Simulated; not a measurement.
**Stability checks on a candidate for HfTi2O6**

It was reached by relaxing an invented guess, and it needn't be the stable form of this composition.

The calculation used an electronic-structure code, DFT PBE, scalar-relativistic, plane waves, PAW. Cutoff 420 eV, Γ-centred 6×6×4 mesh (9-atom cell), Gaussian smearing of 0.02 eV, no spin polarisation.

Space group C2 (No. 5). a = 10.354 Å, b = 5.810 Å, c = 6.476 Å, α = 90.00°, β = 90.09°, γ = 90.00°
```json
{"atom": "Hf", "site": "2b", "symmetry": "2", "x": "0.0000", "y": "0.5013", "z": "0.5000"}
{"atom": "Ti", "site": "4c", "symmetry": "1", "x": "0.7500", "y": "0.2494", "z": "0.1624"}
{"atom": "O", "site": "4c", "symmetry": "1", "x": "0.7815", "y": "0.9975", "z": "0.0024"}
{"atom": "O", "site": "4c", "symmetry": "1", "x": "0.6112", "y": "0.1907", "z": "0.3253"}
{"atom": "O", "site": "4c", "symmetry": "1", "x": "0.6111", "y": "0.8117", "z": "0.6751"}
```

Energies over the elements count from the elements' standard structures at the same level (O₂ as a molecule), with no fitted energy shifts.

Problem. These tests were run: energy against the elements; phonons at Γ; elastic tensor. What do they show?

Solution.

| test | result |
| --- | --- |
| energy against the elements | −3.081 eV/atom |
| phonons at Γ | lowest optical mode 21 cm⁻¹ |
| elastic tensor | least eigenvalue 8 GPa |

It fails none of these tests. Whether a mixture of other phases lies lower isn't tested here. Phonons away from Γ weren't computed.

These runs have no spin–orbit coupling, which can matter for Hf. The run for the phonons used a 6×6×4 k mesh. The run for the elastic tensor used a 6×6×4 k mesh.

Wall time of the runs, where recorded: PBE single point (9 atoms), 32 s; PBE cell relaxation (2 runs, 9 atoms), 3.8 to 11 min each; PBE phonon run, 12 min; PBE elastic-constant run (9 atoms), 40 min. They ran on 4 threads of Arm Neoverse V1. Launch command: `dft run input.yaml --threads 4 --pin off --max-ram 8192MiB --backend cpu --events-out ev --progress --plain --runs-dir out`. The times give a sense of scale, and aren't a controlled comparison. The hosts were shared with other jobs. The program was a development build.
